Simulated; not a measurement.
# LuSb (zincblende): equation of state and elastic constants, part 3 of 3

How stiff is LuSb (zincblende)? Energies and pressures are computed at volumes on both sides of the relaxed cell and fitted, then the elastic tensor. This structure was made by substitution into a known type, so it needn't be the compound's stable form.

DFT PBE, scalar-relativistic, plane waves, PAW.

### 10 The elastic tensor from strained cells

input.yaml

```yaml
crystal:
  lattice:
    - [0.0, 3.4214881475, 3.4214881475]
    - [3.4214881475, 0.0, 3.4214881475]
    - [3.4214881475, 3.4214881475, 0.0]
  atoms:
    - { symbol: Lu, position: [0.0, 0.0, 0.0] }
    - { symbol: Sb, position: [0.25, 0.25, 0.25] }
basis:
  ecutwfc: 420
  ecutrho_ratio: 4
kpoints:
  mp_grid: { grid: [10, 10, 10] }
hamiltonian:
  xc: pbe
scf:
  occupations: { method: gaussian, width: 0.05 }
output:
  forces: true
  stress: true
  eigenvalues: true
elastic:
  mode: relaxed_ion
  stencil: two_point
```

Command:

```console
> dft run input.yaml --threads 2 --pin off --max-ram 2662MiB --backend cpu --events-out ev --progress --plain --runs-dir out
```

What it wrote:

```text
Warning: RAYON_NUM_THREADS=2 ignored (pool sized by the plan → 2); use --threads N
Engine: dft, aarch64-unknown-linux-gnu
Pseudopotentials: kind: paw
Pseudopotential: Lu, paw, valence charge 25, recommended cutoff 420 eV (normal), Lu.paw
Pseudopotential: Sb, paw, valence charge 15, recommended cutoff 420 eV (normal), Sb.paw
Functional definition: PBE
  parameter kappa = 0.804
  parameter beta = 0.06672455060314922
  exchange = pbe_x(kappa = kappa, mu = beta*pi^2/3)
  correlation = pbe_c(beta = beta)
Crystal: 2 atoms, lattice volume = 80.108 Å³
Basis set: ecut = 420 eV, 1471 PW (Γ), exchange–correlation on 72×72×72 points (8 copies of the dense FFT grid, shifted against one another)
Bands: 24, of which v1, the nominal top of the filled ones, is band 20 counted from 1 (19 counted from 0)
Symmetry: 24 space group operations
Space group: F-43m (ITA 216), of the structure as read, at distance tolerance 4.3e-5 Å
k-points: 47 of 1000 (time reversal used)
Non-local potential: Lu, projectors of the file, l = 0: 3, l = 1: 2, l = 2: 2, l = 3: 3
Non-local potential: Sb, projectors of the file, l = 0: 2, l = 1: 2, l = 2: 2, l = 3: 2
PAW form: soft (Blöchl's): semilocal exchange-correlation on the pseudo side does not see the compensation charge
PAW one-centre angular grid: Lu, 590 points (default); XC on 64 Gauss nodes
PAW one-centre angular grid: Sb, 590 points (default); XC on 64 Gauss nodes
Initial density: superposition of atomic densities (neutral atoms: chi_scale 0, normalization atom), corrected by the library's trained network
Initial wavefunctions: pseudopotential atomic-orbital guess
Functional: x = pbe(κ = 0.804, μ = 0.2195149727645171), c = pbe(β = 0.06672455060314922)
SCF iter   1: F=—  HF=-21217.930613 eV  |F-HF|=—  |Δ(HF+E_count)|=         —  Δρ=2.25e-3  dr2=6.40e-3  ethr=1.77e-3  ⟨swp⟩=5.9  Hψ=5754  notcnv=0
preconditioner: auto → none  [insulator: Δε(μ)=1.567 eV  Ē_g=16.813 eV  σ=0.050 eV  W_gap=1.00  n_scr=14 (ndim 8)  ℏωp=25.6 eV  f_vac=0.173  D(μ)=0.00/eV (n_scr^D=0)  ε∞_Penn≈3.3]
SCF iter   2: F=—  HF=-21217.929892 eV  |F-HF|=—  |Δ(HF+E_count)|=   7.22e-4  Δρ=1.22e-3  dr2=1.32e-3  ethr=1.60e-5  ⟨swp⟩=3.6  Hψ=3447  notcnv=0
SCF iter   3: F=—  HF=-21217.929825 eV  |F-HF|=—  |Δ(HF+E_count)|=   6.64e-5  Δρ=7.05e-4  dr2=3.96e-4  ethr=3.29e-6  ⟨swp⟩=2.9  Hψ=2381  notcnv=0
SCF iter   4: F=—  HF=-21217.929854 eV  |F-HF|=—  |Δ(HF+E_count)|=   2.90e-5  Δρ=1.89e-4  dr2=3.51e-5  ethr=9.90e-7  ⟨swp⟩=2.8  Hψ=2607  notcnv=0
SCF iter   5: F=—  HF=-21217.929875 eV  |F-HF|=—  |Δ(HF+E_count)|=   2.13e-5  Δρ=4.73e-5  dr2=1.82e-6  ethr=8.76e-8  ⟨swp⟩=2.1  Hψ=1803  notcnv=0
SCF iter   6: F=—  HF=-21217.929880 eV  |F-HF|=—  |Δ(HF+E_count)|=   4.60e-6  Δρ=1.35e-5  dr2=8.91e-8  ethr=4.55e-9  ⟨swp⟩=2.1  Hψ=2075  notcnv=0
SCF iter   7: F=—  HF=-21217.929880 eV  |F-HF|=—  |Δ(HF+E_count)|=   5.76e-8  Δρ=3.77e-6  dr2=1.10e-8  ethr=2.23e-10  ⟨swp⟩=2.9  Hψ=2608  notcnv=0
SCF iter   8: F=—  HF=-21217.929880 eV  |F-HF|=—  |Δ(HF+E_count)|=   1.61e-9  Δρ=9.87e-7  dr2=5.87e-10  ethr=2.76e-11  ⟨swp⟩=2.1  Hψ=2076  notcnv=0
SCF iter   9: F=—  HF=-21217.929880 eV  |F-HF|=—  |Δ(HF+E_count)|=   1.07e-9  Δρ=9.25e-8  dr2=5.72e-12  ethr=1.47e-12  ⟨swp⟩=2.2  Hψ=2101  notcnv=0
SCF iter  10: F=—  HF=-21217.929880 eV  |F-HF|=—  |Δ(HF+E_count)|=  1.46e-11  Δρ=1.50e-8  dr2=2.12e-13  ethr=1.43e-14 (applied; sched 1.00e-12)  ⟨swp⟩=3.0  Hψ=2658  notcnv=0
SCF iter  11: F=-21217.929880 eV  HF=-21217.929880 eV  |F-HF|=3.64e-12  |Δ(HF+E_count)|=  3.64e-12  Δρ=3.34e-9  dr2=7.24e-15  ethr=1.00e-12  ⟨swp⟩=6.0  Hψ=5954  notcnv=0
SCF 1 converged in 11 iterations: F = -21217.929880 eV  dr2 = 7.24e-15
Crystal: 2 atoms, lattice volume = 79.948 Å³
Symmetry: 8 space group operations
k-points: 102 of 1000 (time reversal used)
Initial density: handed on by an earlier stage of this run
Initial wavefunctions: those handed on with the density
iter 1 solved again at ethr=5.13e-8 eV; its pass at ethr=3.10e-3 eV (dr2=2.05e-5 eV) is discarded
SCF iter   1: F=—  HF=-21217.929833 eV  |F-HF|=—  |Δ(HF+E_count)|=         —  Δρ=1.09e-4  dr2=1.55e-5  ethr=5.13e-8  ⟨swp⟩=3.5  Hψ=17380  notcnv=0
preconditioner: auto → none  [insulator: Δε(μ)=1.564 eV  Ē_g=16.841 eV  σ=0.050 eV  W_gap=1.00  n_scr=14 (ndim 8)  ℏωp=25.6 eV  f_vac=0.168  D(μ)=0.00/eV (n_scr^D=0)  ε∞_Penn≈3.3]
SCF iter   2: F=—  HF=-21217.929830 eV  |F-HF|=—  |Δ(HF+E_count)|=   3.15e-6  Δρ=5.46e-5  dr2=2.55e-6  ethr=3.86e-8  ⟨swp⟩=2.1  Hψ=3674  notcnv=0
SCF iter   3: F=—  HF=-21217.929831 eV  |F-HF|=—  |Δ(HF+E_count)|=   1.16e-6  Δρ=2.53e-5  dr2=5.78e-7  ethr=6.39e-9  ⟨swp⟩=2.5  Hψ=5003  notcnv=0
SCF iter   4: F=—  HF=-21217.929832 eV  |F-HF|=—  |Δ(HF+E_count)|=   5.00e-8  Δρ=1.18e-5  dr2=7.89e-8  ethr=1.45e-9  ⟨swp⟩=3.2  Hψ=5496  notcnv=0
SCF iter   5: F=—  HF=-21217.929832 eV  |F-HF|=—  |Δ(HF+E_count)|=   4.58e-9  Δρ=2.96e-6  dr2=4.35e-9  ethr=1.97e-10  ⟨swp⟩=3.1  Hψ=5731  notcnv=0
SCF iter   6: F=—  HF=-21217.929832 eV  |F-HF|=—  |Δ(HF+E_count)|=   5.24e-9  Δρ=7.98e-7  dr2=2.16e-10  ethr=1.09e-11  ⟨swp⟩=2.0  Hψ=3907  notcnv=0
SCF iter   7: F=—  HF=-21217.929832 eV  |F-HF|=—  |Δ(HF+E_count)|=  3.71e-10  Δρ=9.44e-8  dr2=3.96e-12  ethr=5.39e-13 (applied; sched 1.00e-12)  ⟨swp⟩=2.1  Hψ=4361  notcnv=0
SCF iter   8: F=—  HF=-21217.929832 eV  |F-HF|=—  |Δ(HF+E_count)|=  3.64e-12  Δρ=2.13e-8  dr2=1.62e-13  ethr=9.91e-15 (applied; sched 1.00e-12)  ⟨swp⟩=2.9  Hψ=5276  notcnv=0
SCF iter   9: F=-21217.929832 eV  HF=-21217.929832 eV  |F-HF|=0.00e0  |Δ(HF+E_count)|=  3.64e-12  Δρ=3.24e-9  dr2=7.32e-15  ethr=1.00e-12  ⟨swp⟩=6.0  Hψ=12760  notcnv=0
SCF 2 converged in 9 iterations: F = -21217.929832 eV  dr2 = 7.32e-15
Crystal: 2 atoms, lattice volume = 80.268 Å³
Basis set: ecut = 420 eV, 1511 PW (Γ), exchange–correlation on 72×72×72 points (8 copies of the dense FFT grid, shifted against one another)
iter 1 solved again at ethr=7.07e-11 eV; its pass at ethr=3.10e-3 eV (dr2=2.83e-8 eV) is discarded
SCF iter   1: F=—  HF=-21217.929781 eV  |F-HF|=—  |Δ(HF+E_count)|=         —  Δρ=4.00e-5  dr2=2.75e-8  ethr=7.07e-11  ⟨swp⟩=3.4  Hψ=17219  notcnv=0
preconditioner: auto → none  [insulator: Δε(μ)=1.567 eV  Ē_g=16.838 eV  σ=0.050 eV  W_gap=1.00  n_scr=14 (ndim 8)  ℏωp=25.5 eV  f_vac=0.169  D(μ)=0.00/eV (n_scr^D=0)  ε∞_Penn≈3.3]
SCF iter   2: F=—  HF=-21217.929822 eV  |F-HF|=—  |Δ(HF+E_count)|=   4.05e-5  Δρ=2.00e-5  dr2=6.84e-9  ethr=6.88e-11  ⟨swp⟩=2.0  Hψ=2961  notcnv=0
SCF iter   3: F=—  HF=-21217.929835 eV  |F-HF|=—  |Δ(HF+E_count)|=   1.36e-5  Δρ=1.77e-6  dr2=1.10e-9  ethr=1.71e-11  ⟨swp⟩=2.2  Hψ=4683  notcnv=0
SCF iter   4: F=—  HF=-21217.929835 eV  |F-HF|=—  |Δ(HF+E_count)|=   5.32e-8  Δρ=3.57e-7  dr2=4.09e-11  ethr=2.75e-12  ⟨swp⟩=3.0  Hψ=5631  notcnv=0
SCF iter   5: F=—  HF=-21217.929835 eV  |F-HF|=—  |Δ(HF+E_count)|=   2.98e-9  Δρ=6.03e-8  dr2=2.35e-12  ethr=1.02e-13 (applied; sched 1.00e-12)  ⟨swp⟩=3.1  Hψ=5665  notcnv=0
SCF iter   6: F=—  HF=-21217.929835 eV  |F-HF|=—  |Δ(HF+E_count)|=  6.55e-11  Δρ=2.08e-8  dr2=3.30e-13  ethr=5.87e-15 (applied; sched 1.00e-12)  ⟨swp⟩=2.3  Hψ=4315  notcnv=0
SCF iter   7: F=-21217.929835 eV  HF=-21217.929835 eV  |F-HF|=3.64e-12  |Δ(HF+E_count)|=  1.09e-11  Δρ=4.17e-9  dr2=2.37e-14  ethr=1.00e-12  ⟨swp⟩=6.1  Hψ=12892  notcnv=0
SCF 3 converged in 7 iterations: F = -21217.929835 eV  dr2 = 2.37e-14
Basis set: ecut = 420 eV, 1479 PW (Γ), exchange–correlation on 72×72×72 points (8 copies of the dense FFT grid, shifted against one another)
Symmetry: 4 space group operations
k-points: 171 of 1000 (time reversal used)
Initial wavefunctions: pseudopotential atomic-orbital guess (no wavefunctions were taken with the density)
iter 1 solved again at ethr=6.80e-6 eV; its pass at ethr=3.10e-3 eV (dr2=2.72e-3 eV) is discarded
SCF iter   1: F=—  HF=-21217.931592 eV  |F-HF|=—  |Δ(HF+E_count)|=         —  Δρ=3.21e-3  dr2=3.72e-3  ethr=6.80e-6  ⟨swp⟩=3.0  Hψ=31374  notcnv=0
eigensolver tolerance schedule calibrated: the retry pair's looser diagonalisation under-reported the residual by θ = 0.27 (0.10/decade); ethr = c·dr2/N_el runs at the constant in force after the calibration composes with the one it found (an armed cap, an earlier calibration), c = 9.7e-2
preconditioner: auto → none  [insulator: Δε(μ)=1.562 eV  Ē_g=16.839 eV  σ=0.050 eV  W_gap=1.00  n_scr=14 (ndim 8)  ℏωp=25.6 eV  f_vac=0.169  D(μ)=0.00/eV (n_scr^D=0)  ε∞_Penn≈3.3]
SCF iter   2: F=—  HF=-21217.929931 eV  |F-HF|=—  |Δ(HF+E_count)|=   1.66e-3  Δρ=9.82e-4  dr2=3.07e-4  ethr=6.80e-6  ⟨swp⟩=2.2  Hψ=7722  notcnv=0
SCF iter   3: F=—  HF=-21217.929824 eV  |F-HF|=—  |Δ(HF+E_count)|=   1.06e-4  Δρ=1.93e-4  dr2=1.52e-5  ethr=7.43e-7  ⟨swp⟩=2.0  Hψ=7544  notcnv=0
SCF iter   4: F=—  HF=-21217.929837 eV  |F-HF|=—  |Δ(HF+E_count)|=   1.33e-5  Δρ=1.07e-4  dr2=1.86e-6  ethr=3.68e-8  ⟨swp⟩=2.9  Hψ=10266  notcnv=0
SCF iter   5: F=—  HF=-21217.929845 eV  |F-HF|=—  |Δ(HF+E_count)|=   7.76e-6  Δρ=4.46e-5  dr2=9.75e-7  ethr=4.50e-9  ⟨swp⟩=3.3  Hψ=9653  notcnv=0
SCF iter   6: F=—  HF=-21217.929845 eV  |F-HF|=—  |Δ(HF+E_count)|=   1.35e-7  Δρ=1.29e-5  dr2=8.98e-8  ethr=2.36e-9  ⟨swp⟩=3.0  Hψ=9280  notcnv=0
SCF iter   7: F=—  HF=-21217.929845 eV  |F-HF|=—  |Δ(HF+E_count)|=   4.58e-8  Δρ=2.98e-6  dr2=2.63e-9  ethr=2.18e-10  ⟨swp⟩=3.2  Hψ=10196  notcnv=0
SCF iter   8: F=—  HF=-21217.929845 eV  |F-HF|=—  |Δ(HF+E_count)|=   1.49e-9  Δρ=5.88e-7  dr2=1.42e-10  ethr=6.38e-12  ⟨swp⟩=2.4  Hψ=7864  notcnv=0
SCF iter   9: F=—  HF=-21217.929845 eV  |F-HF|=—  |Δ(HF+E_count)|=  1.24e-10  Δρ=1.70e-7  dr2=2.86e-11  ethr=3.44e-13 (applied; sched 1.00e-12)  ⟨swp⟩=3.1  Hψ=10503  notcnv=0
SCF iter  10: F=—  HF=-21217.929845 eV  |F-HF|=—  |Δ(HF+E_count)|=  1.09e-11  Δρ=4.46e-8  dr2=8.81e-13  ethr=6.92e-14 (applied; sched 1.00e-12)  ⟨swp⟩=2.0  Hψ=7359  notcnv=0
SCF iter  11: F=-21217.929845 eV  HF=-21217.929845 eV  |F-HF|=3.64e-12  |Δ(HF+E_count)|=  3.64e-12  Δρ=7.94e-9  dr2=2.93e-14  ethr=1.00e-12  ⟨swp⟩=7.0  Hψ=23792  notcnv=0
SCF 4 converged in 11 iterations: F = -21217.929845 eV  dr2 = 2.93e-14
relax step   1: F+E_penalty+E_count = -21217.92984496 eV  Δ(F+E_penalty+E_count) = +0.000e0 eV  max|allowed force component| = 1.615e-2 eV/Å  Δτ_max = 0.0000 Å  (11 SCF iters, accepted)
[... 13 lines left out ...]
relax step   2: F+E_penalty+E_count = -21217.92985286 eV  Δ(F+E_penalty+E_count) = -7.895e-6 eV  max|allowed force component| = 1.324e-2 eV/Å  Δτ_max = 0.0027 Å  (10 SCF iters, accepted)
[... 11 lines left out ...]
relax step   3: F+E_penalty+E_count = -21217.92986907 eV  Δ(F+E_penalty+E_count) = -1.622e-5 eV  max|allowed force component| = 2.207e-7 eV/Å  Δτ_max = 0.0012 Å  (9 SCF iters, accepted)
[... 19 lines left out ...]
relax step   1: F+E_penalty+E_count = -21217.92984496 eV  Δ(F+E_penalty+E_count) = +0.000e0 eV  max|allowed force component| = 1.615e-2 eV/Å  Δτ_max = 0.0000 Å  (11 SCF iters, accepted)
[... 11 lines left out ...]
relax step   2: F+E_penalty+E_count = -21217.92986907 eV  Δ(F+E_penalty+E_count) = -2.411e-5 eV  max|allowed force component| = 5.327e-7 eV/Å  Δτ_max = 0.0015 Å  (9 SCF iters, accepted)
iter 1 solved again at ethr=1.00e-12 eV; its pass at ethr=3.10e-3 eV (dr2=1.05e-13 eV) is discarded
SCF iter   1: F=—  HF=-21217.929870 eV  |F-HF|=—  |Δ(HF+E_count)|=         —  Δρ=1.45e-8  dr2=9.70e-14  ethr=1.00e-12  ⟨swp⟩=2.3  Hψ=24162  notcnv=0
SCF iter   2: F=-21217.929869 eV  HF=-21217.929869 eV  |F-HF|=1.09e-11  |Δ(HF+E_count)|=   5.51e-7  Δρ=8.08e-9  dr2=6.03e-14  ethr=1.00e-12  ⟨swp⟩=7.9  Hψ=26742  notcnv=0
SCF 10 converged in 2 iterations: F = -21217.929869 eV  dr2 = 6.03e-14
SCF converged after 11 iterations
Free energy (F): -21217.929880 eV
Harris-Foulkes:  -21217.929880 eV  (|F-HF|=3.64e-12)
Internal energy: -21217.929880 eV  (E = F + TS)
E sigma→0 (E₀):  -21217.929880 eV
Fermi energy:    7.323702 eV
--- Per-component energies (eV) ---
  E_band       = -360.681960
  E_kinetic    = 623.229699
  E_local      = -10057.020826  (includes V_loc(G=0)·N_el)
  E_nonlocal   = 940.713916
  E_hartree    = 4314.994506
  E_xc         = -355.391709
  E_vxc        = -352.907408  (∫ρ·V_xc dr)
  E_paw        = -11951.279274  (= ΣΔE_a)
  E_vpaw       = -144.686375  (= ΣTr[D̂ρ^β])
  E_aug_tail   = 0.000032  (compensation charges beyond the density's cutoff)
  E_ewald      = -4733.176225
  E_smearing   = -0.000000  (= −TS)
  E_closure    = -0.000000  (closes the sum)
  Σ components = -21217.929880   (vs F -21217.929880, Δ=0.00e0)
--- Forces (eV/Å), atoms counted from 1 ---
  atom   1  Lu     0.00000000    -0.00000000     0.00000000
  atom   2  Sb    -0.00000000     0.00000000     0.00000000
  max |Σ_I F_I| component: 2.68e-16 eV/Å
--- Stress (GPa, compression-positive) ---
        0.001882       0.000000      -0.000000
       -0.000000       0.001882       0.000000
       -0.000000       0.000000       0.001882
  P = ⅓ Tr σ = 0.0019 GPa (0.019 kbar)
--- Band table (eV; the first three rows and the last of 47) ---
  k-point 0: bands = ["-49.3698", "-20.2806", "-20.2806", "-20.2806", "-20.1063", "-20.1063", "-19.8653", "-19.8653", "-19.8653", "-1.6075", "1.9093", "1.9093", "1.9093", "1.9245", "1.9245", "1.9245", "1.9412", "6.1723", "6.1723", "6.1723", "9.2743", "9.7164", "9.7164", "13.1919"]
  k-point 1: bands = ["-49.3698", "-20.2787", "-20.2787", "-20.2723", "-20.1063", "-20.1063", "-19.8755", "-19.8675", "-19.8675", "-1.5502", "1.9094", "1.9097", "1.9097", "1.9238", "1.9238", "1.9245", "1.9414", "5.9213", "6.1963", "6.1963", "9.6429", "9.6657", "9.6657", "12.4839"]
  k-point 2: bands = ["-49.3697", "-20.2734", "-20.2734", "-20.2481", "-20.1065", "-20.1065", "-19.9046", "-19.8733", "-19.8733", "-1.3932", "1.9100", "1.9107", "1.9107", "1.9222", "1.9222", "1.9246", "1.9415", "5.4152", "6.2545", "6.2545", "9.5922", "9.5922", "10.4060", "11.3448"]
  k-point 46: bands = ["-49.3696", "-20.2385", "-20.2305", "-20.1230", "-20.1221", "-20.1076", "-20.0246", "-19.9231", "-19.9141", "-0.6757", "1.9049", "1.9139", "1.9171", "1.9187", "1.9192", "1.9216", "1.9308", "4.7864", "5.5856", "6.4124", "8.3105", "9.5847", "10.0461", "10.6707"]
--- Elastic constants: 2 strain directions × 2 members + reference (group order 24) ---
  dense FFT box of the reference and of every strained cell: 36×36×36
  strains applied: 11, 23; error gains: componentwise 1.00 (the most a stress slope's error grows in a printed constant), spectral 1.73 (1 for all six strains in a standard setting)
  C = ∂σ_k/∂η_j (tension-positive GPa; Voigt order 11 22 33 23 13 12):
        43.007     36.963     36.963     -0.000      0.000      0.000
        36.963     43.007     36.963     -0.000      0.000      0.000
        36.963     36.963     43.007     -0.000      0.000      0.000
        -0.000     -0.000     -0.000      7.969     -0.000     -0.000
        -0.000     -0.000      0.000      0.000      7.969     -0.000
        -0.000      0.000     -0.000      0.000     -0.000      7.969
  reference stress σ⁰ (GPa):     -0.002     -0.002     -0.002     -0.000      0.000      0.000
  C* (energy form; C + prestress term) asymmetry max|C*_kj − C*_jk| = 2.132e-14 GPa — a small one proves nothing (zero by symmetry where the batch's group is 432, −43m or m−3m); a large one is finite-difference/SCF noise where every solve meets its electron count
  moduli (Voigt/Reuss/Hill, GPa): K = 38.98/38.98/38.98   G = 5.99/4.82/5.40   E = 15.49   ν = 0.434
  mechanically stable: yes (min eigenvalue of sym C = 6.04 GPa)
  strain η (Voigt 11):  stress-route row diagonal C_11 = 43.01 GPa, energy-path curvature d²(F+E_count+ΔE)/dδ²/Ω₀ = 43.03 GPa
         δ    σ_11 (GPa)             F (eV)   n_scf  n_hpsi   n_pw
    -2.000e-3      -0.0879      -21217.9298315       9   65038   1588   relax 0 steps, max|allowed force component| 1.39e-16 eV/Å
     2.000e-3       0.0842      -21217.9298354       7   54808   1588   relax 0 steps, max|allowed force component| 1.35e-16 eV/Å
  strain η (Voigt 23):  stress-route row diagonal C_44 = 7.97 GPa, energy-path curvature d²(F+E_count+ΔE)/dδ²/Ω₀ = 7.98 GPa
         δ    σ_23 (GPa)             F (eV)   n_scf  n_hpsi   n_pw
    -2.000e-3      -0.0159      -21217.9298691       2   53172   1588   relax 3 steps, max|allowed force component| 2.21e-7 eV/Å
     2.000e-3       0.0159      -21217.9298691       2   53325   1588   relax 2 steps, max|allowed force component| 5.33e-7 eV/Å
```

Run time: 2.6 min. Hardware: 2 threads of Arm Neoverse V2, shared host; peak memory 0.64 GiB.

This gives: volume 40.054 Å³/atom, pressure 0.00 GPa, mesh gap 1.57 eV.

C in GPa, rows and columns xx, yy, zz, yz, xz, xy:

```
43.0 37.0 37.0  0.0  0.0  0.0
37.0 43.0 37.0  0.0  0.0  0.0
37.0 37.0 43.0  0.0  0.0  0.0
 0.0  0.0  0.0  8.0  0.0  0.0
 0.0  0.0  0.0  0.0  8.0  0.0
 0.0  0.0  0.0  0.0  0.0  8.0
```

| modulus (GPa) | Voigt | Reuss | Hill |
| --- | --- | --- | --- |
| bulk | 39.0 | 39.0 | 39.0 |
| shear | 6.0 | 4.8 | 5.4 |

Young's modulus along Cartesian directions: [100] 9, [010] 9, [001] 9, [110] 16, [101] 16, [011] 16, [111] 22 GPa.

### 11 Outcome

What follows sums up all 3 parts.

```
          quantity           value
                V0  40.055 Å³/atom
                B0          39 GPa
               B0′             4.0
scatter of the fit  0.002 meV/atom
     C11, C12, C44   43, 37, 8 GPa
    K, G, E (Hill)   39, 5, 15 GPa
   Poisson's ratio            0.43
```

What this shows: A third-order Birch–Murnaghan fit puts the minimum at 40.06 Å³/atom with a bulk modulus of 39 GPa, which is soft. One per cent of compression takes about 0.39 GPa. The gap on the mesh opens from 1.50 to 1.67 eV as the cell expands over this range. All eigenvalues of the tensor are positive, so the cell is mechanically stable. K/G = 7.22 lies over Pugh's 1.75, an empirical mark of ductile behaviour drawn from metals, and the universal anisotropy index of 1.25 is large. The bulk moduli from the tensor and from the fit agree within 1 %. These are values at 0 K without zero-point motion. Spin–orbit coupling is left out, though the cell holds Lu; it splits the 4f levels.
